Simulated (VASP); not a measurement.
SnS2: single point with PBE

The system is SnS2, a slab with vacuum.

```
Sn S
1.0
     7.40000    0.00000    0.00000
    -3.70000    6.40859    0.00000
     0.00000    0.00000   14.90000
Sn S
4 8
Direct
  0.95149 0.98471 0.20432
  0.01529 0.49690 0.15740
  0.46598 0.98029 0.16545
  0.50884 0.47881 0.13162
  0.35435 0.22492 0.26940
  0.17579 0.34404 0.04513
  0.33447 0.65674 0.27583
  0.13617 0.85811 0.08653
  0.81929 0.15114 0.28877
  0.70922 0.35857 0.05448
  0.85123 0.65690 0.25999
  0.69247 0.86470 0.07011
```

The cell was built by a generator and needn't be a form met in nature.

```
Program                : VASP 6.6.1
Task                   : single point
Functional             : PBE
Potentials or basis    : VASP PAW PBE potentials, release 64 (Sn_d, S)
Cutoff                 : 520 eV
k mesh                 : 2 × 2 × 1
Occupations            : fermi-dirac, width 0.02 eV
Spin                   : no spin polarisation
Dipole correction      : no
Further INCAR settings : ALGO = Fast; EDIFF = 1e-06; NBANDS = 64
```

```yaml
Largest_force: 2.509 eV/Å
Band_gap_on_the_k_mesh: 0.31 eV, direct
```

Forces on the atoms (eV/Å):
```
Sn   1.895  0.699 -1.400
Sn   0.926  0.563  1.055
Sn   0.518  0.000  1.583
Sn  -1.436  0.825  1.683
S    0.357 -0.595 -1.421
S   -0.148  0.352  0.762
S   -0.533  0.371 -1.829
S    0.630  0.263 -1.305
S   -1.386  1.049 -0.291
S    0.291 -1.255 -0.521
S   -0.537 -2.064  1.323
S   -0.578 -0.208  0.361
```

Levels at points of the mesh, in eV from the valence-band top:
```csv
k point,band 48,band 49,band 50,band 51,band 52,band 53,band 54,band 55,band 56,band 57
"(0.00, 0.00, 0.00)",-0.78,-0.74,-0.50,-0.25,0.00,0.31,0.77,1.18,1.42,3.15
"(0.50, 0.00, 0.00)",-1.02,-0.91,-0.75,-0.46,-0.07,1.29,1.57,1.74,2.05,3.71
"(0.00, 0.50, 0.00)",-1.08,-0.94,-0.67,-0.49,-0.13,1.19,1.45,1.65,2.01,3.54
"(0.50, 0.50, 0.00)",-0.97,-0.80,-0.65,-0.42,-0.37,1.29,1.56,1.79,2.00,3.77
```

Run time: 4.5 min on 1 thread of AMD EPYC 9R45 (Zen 5), with other jobs on the host, peak memory 0.72 GiB.

Caveat: the k mesh is coarse (spacing up to 0.49 Å⁻¹), so the values aren't converged; spin-orbit coupling is left out, which moves the levels of the heavy elements.
